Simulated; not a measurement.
The calculation used DFT PBE, scalar-relativistic, plane waves, PAW. Settings: cutoff 420 eV, Γ-centred meshes spaced at most about 0.3 Å⁻¹, and about 0.25 Å⁻¹ or finer for metals (2π included), Gaussian smearing. Spin is collinear in cells that carry moments; the others ran without spin or lost their moments.

Temperature and zero-point effects are left out.

Problem. Order these relaxed structures of InWS4 by energy, lowest first, with the energy over the lowest of them.
A. (no moments) Space group P6mm (No. 183), hexagonal, a = 4.367 Å, c = 8.338 Å. In is surrounded by 1 W at 2.75 Å and 6 S at 2.85 Å; around W lie 6 S at 2.52 Å and 1 In at 2.75 Å; around S on its first site lie 3 S at 2.52 Å and 3 W at 2.52 Å; around S on its second site lie 3 S at 2.52 Å and 3 In at 2.85 Å.
B. (parallel moments up to 0.7 μB) Space group P4/mmm (No. 123), tetragonal, a = 4.260 Å, c = 6.419 Å. In has 8 S at 2.78 Å; S is surrounded by 2 W at 2.56 Å, 2 In at 2.78 Å, 1 S at 2.83 Å and 4 S at 3.01 Å; W is surrounded by 8 S at 2.56 Å.

Solution. B (0 meV/atom), A (417 meV/atom). Counting S atoms around In and W (those within 1.25 times the shortest such distance or 1.15 times the sum of covalent radii, 1.27 where that leaves under three): B has In 8, W 8; A has In 6, W 6. Both come from invented guesses.

No dispersion correction is applied, so the spacing and binding between layers, chains or molecules are poorly described (P6mm), and this can change margins and order among such cells. Spin–orbit coupling, which can matter for W, is left out. In P6mm an odd number of electrons in the primitive cell allows no gap without spin; a larger cell or a magnetic state could open one. A magnetic state wasn't ruled out in cells without spin, among them P6mm. The magnetic state reached may not be the lowest. Cells relaxed within their symmetry can be saddle points. Some types were kept out of the candidates beforehand, so the set may lack a known form.
